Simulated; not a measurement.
# Levels of theory for LaIn₃N₄ (ordering on wurtzite)

All numbers come from an electronic-structure code. These are computed values for a non-magnetic cell that may be hypothetical; none is a measurement.

Structure: an ordered 8-atom cell of LaIn₃N₄ on the wurtzite lattice (Cm), at its r2SCAN minimum. It is monoclinic, Cm (No. 8); a = 13.313 Å, b = 3.673 Å, c = 6.359 Å, β = 118.3° in the conventional setting, 17.11 Å³ an atom. Around In lie 4 N at 2.17–2.26 Å; around In lie 4 N at 2.13–2.26 Å; around N lie 3 In at 2.17 Å and 1 La at 2.38 Å; around N lie 4 In at 2.24–2.26 Å; around In lie 4 N at 2.14–2.24 Å; around La lie 4 N at 2.31–2.39 Å; around N lie 2 In at 2.13–2.14 Å and 2 La at 2.31 Å; around N lie 3 In at 2.19 Å and 1 La at 2.39 Å.

```xyz
8
Lattice="6.6562 -1.8363 -0.0558 6.6562 1.8363 -0.0558 -2.9683 0.0000 5.6237" Properties=species:S:1:pos:R:3 pbc="T T T"
In   -1.0405    0.0000    1.8091
In    0.6574    0.0000    5.1195
N    10.3978    0.0000    0.5955
N    -1.3318    0.0000    4.0552
In    4.2454    0.0000    4.6872
La    8.7579    0.0000    2.3219
N     2.3081    0.0000    3.7666
N     6.6556    0.0000    1.1829
```

Gaps on the r2SCAN cell, each the least over its mesh and the special points:

| level | k mesh | gap (eV) | kind | edges | least direct gap (eV) | rough cost |
| --- | --- | --- | --- | --- | --- | --- |
| PBE | 8×8×6 | none (overlap 0.02) | – | – | – | 60 core-seconds |
| PBE+SOC | 8×8×6 | none (overlap 0.02) | – | – | – | 8 core-minutes |
| r2SCAN | 8×8×6 | 0.23 | indirect | L₂ → Γ | 0.63 | 2.1 core-minutes |
| HSE06 | 4×4×4 | 0.84 | indirect | A → Γ | 1.18 | 10 core-minutes |

All runs use a smearing of 0.02 eV.
Wave cutoffs: 420 eV, 500 eV (r2SCAN).
Costs come from shared machines and give only the order; PBE's includes the band path. The runs had 4 threads of Intel(R) Xeon(R) Platinum 8488C (Sapphire Rapids), on a shared host.

HSE06 gives an indirect gap of 0.84 eV, from A to Γ; the least direct gap is 1.18 eV at Γ. With PBE+SOC the bands overlap by 0.02 eV (counted from 1, band 70 peaks at L₂ and band 71 bottoms out at Γ): no gap.

The levels disagree on the kind of gap: indirect with r2SCAN, HSE06; no gap with PBE, PBE+SOC.

Only the levels marked +SOC include spin-orbit coupling.

Gaps or overlaps of about a tenth of an eV are at the limit of these meshes: between the points read a gap can be smaller or closed.

The meshes of the hybrids are coarse, so their gaps aren't converged to the digits shown.
